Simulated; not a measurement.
## Calculated 33S nuclear quadrupole resonance for SnS2 under strain

Cell: an entry of the Crystallography Open Database (COD), relaxed with PBE at fixed cell and then changed (z compressed by 1 %, ions relaxed).

```yaml
crystal:
  lattice:
    - [3.60500, 0.00000, 0.00000]
    - [-1.80250, 3.12202, 0.00000]
    - [0.00000, 0.00000, 5.40540]
  atoms:
    - { symbol: Sn, position: [0.00000, 0.00000, 0.00000] }
    - { symbol: S, position: [0.66667, 0.33333, 0.72661] }
    - { symbol: S, position: [0.33333, 0.66667, 0.27339] }
```

Sites (sets of like atoms) are named by element and the number of their first atom in this list.

Computed with an electronic-structure code: DFT, PBE, plane waves and PAW, scalar-relativistic, 420 eV cutoff, Γ-centred 14×14×8 k-points, Fermi–Dirac smearing 0.02 eV.

33S: I = 3/2, Q = -69.40 mb (year-2017 value). Static lattice, zero field.

Task: At which frequencies do the 33S NQR lines lie?

Result: For I = 3/2 there is one line, ν = (|C_Q|/2)(1 + η²/3)^½.

| site | atoms | V_zz (10²¹ V/m²) | C_Q (MHz) | η | line frequencies (MHz) |
| --- | --- | --- | --- | --- | --- |
| S | 2, 3 | -3.47 | 5.82 | 0.00 | 2.91 |

An axis of threefold or higher order runs through S, so V_zz lies along it and η is zero.

Without spin–orbit coupling (the program notes it for Sn) the gradients can shift by some per cent, and by up to a factor of two, as the program warns. At this changed cell the PBE pressure is 8 GPa.

The relaxation (3 steps) took 14 s of wall time (14 s of CPU time) and 0.56 GiB at its peak, on 1 thread of Intel Xeon 6975P-C (Granite Rapids) (x86_64; 16 cores open to the job, memory cap 3.0 GiB, no GPU), a shared host with a load of 0.6 a core.
